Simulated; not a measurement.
## Equation of state of chromium, hcp

Method: DFT, RPBE, plane waves (420 eV) with PAW, scalar-relativistic. (PAW data from PBE, frozen cores regenerated.)

The cell is scaled uniformly from the relaxed one, with fractional coordinates and shape fixed. Energies are extrapolated to zero smearing, pressures are those at the given smearing. Magnetic state: non-magnetic.

```
V (Å³/atom)  E − E₀ (meV/atom)  P (GPa)
     10.715              150.6    37.00
     11.202               62.0    22.06
     11.689               14.3     9.92
     12.176                0.0     0.05
     12.663               12.7    -7.98
     13.150               47.4   -14.49
     13.637              100.0   -19.76
```

Task: Fit a third-order Birch-Murnaghan equation.

Result: V₀ = 12.17 Å³/atom, B₀ = 222 GPa, B₀′ = 4.2.

Time and hardware: 7 timed runs behind this (RPBE equation of state; inputs of 2 atoms) took 9.2 to 13 s of wall time each (median 11 s), on 2 threads (processor not recorded). The program was a development build.
